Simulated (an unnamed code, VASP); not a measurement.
## ZrH6: VASP beside the unnamed code

Contents of INCAR:

```
SYSTEM = ZrH6
  PREC = Accurate
  ENCUT = 520
  EDIFF = 1E-7
  ISMEAR = 0
  SIGMA = 0.1
  LREAL = .False.
  LASPH = .True.
  NELM = 60
  ALGO = Normal
  ISIF = 2
  LWAVE = .False.
  LCHARG = .False.
  GGA = PE
  NBANDS = 18
```

File KPOINTS:

```
Automatic mesh
0
Gamma
  4 4 4
  0 0 0
```

File POSCAR:

```
ZrH6
1.0
    3.9274461300      0.0000000000      0.0000000000
    0.0000000000      3.9274461300      0.0000000000
    0.0000000000      0.0000000000      3.9274461300
Zr H
1 6
Direct
    0.5000000000      0.5000000000      0.5000000000
    0.0000000000      0.0000000000      0.2994000000
    0.0000000000      0.0000000000      0.7006000000
    0.2994000000      0.0000000000      0.0000000000
    0.7006000000      0.0000000000      0.0000000000
    0.0000000000      0.2994000000      0.0000000000
    0.0000000000      0.7006000000      0.0000000000
```

Input for the unnamed code:

```yaml
crystal:
  lattice:
    - [3.92744613, 0.0, 0.0]
    - [0.0, 3.92744613, 0.0]
    - [0.0, 0.0, 3.92744613]
  atoms:
    - { symbol: Zr, position: [0.5, 0.5, 0.5] }
    - { symbol: H, position: [0.0, 0.0, 0.2994] }
    - { symbol: H, position: [0.0, 0.0, 0.7006] }
    - { symbol: H, position: [0.2994, 0.0, 0.0] }
    - { symbol: H, position: [0.7006, 0.0, 0.0] }
    - { symbol: H, position: [0.0, 0.2994, 0.0] }
    - { symbol: H, position: [0.0, 0.7006, 0.0] }
basis:
  ecutwfc: 420
kpoints:
  mp_grid: { grid: [4, 4, 4] }
hamiltonian:
  xc: pbe
scf:
  occupations: { method: gaussian, width: 0.1 }
  lower_state_search: "off"
output:
  forces: true
  stress: true
  eigenvalues: true
```

Change from the starting cell: species swapped into the SmB6 type (Pm-3m, No. 221).

Alike in both runs: task single point; functional PBE; k mesh 4 × 4 × 4; occupations gaussian, width 0.1 eV; no spin polarisation.

|  | VASP | unnamed code |
| --- | --- | --- |
| version | VASP 6.6.1 | unnamed code |
| potentials or method | VASP PAW PBE potentials, release 64 (Zr_sv, H) | scalar-relativistic, plane waves, PAW |
| plane-wave cutoff (eV) | 520 | 420 |
| valence electrons in the cell | 18 | 18 |

|  | VASP | unnamed code | unnamed code less VASP |
| --- | --- | --- | --- |
| gap on the k mesh at the Fermi level (eV) | none | none | - |
| pressure (GPa) | -23.7 | -23.5 | +0.16 |
| rms of the force components (eV/Å) | 0.115 | 0.116 | +0.0007 |

Atom by atom the forces differ by 0.001 eV/Å (rms over components). A gap of «none» marks a metal or a gap that the smearing closes.

Caveats: the k mesh is coarse (spacing up to 0.40 Å⁻¹), so the values aren't converged; so large a pressure means that the cell lies far from this level's equilibrium, or that cutoff or potentials fall short (VASP).

Time and hardware:

- unnamed code: 0.61 s of wall time on 1 thread of an Intel Xeon Platinum 8375C (Ice Lake), started by `dft run input.yaml --threads 1 --pin off --max-ram 2048MiB --backend cpu --events-out ev --progress --plain --runs-dir out`.

Each run was timed once on a shared host, so it is rough. A run may also have computed things that aren't shown. The unnamed code was a development build.
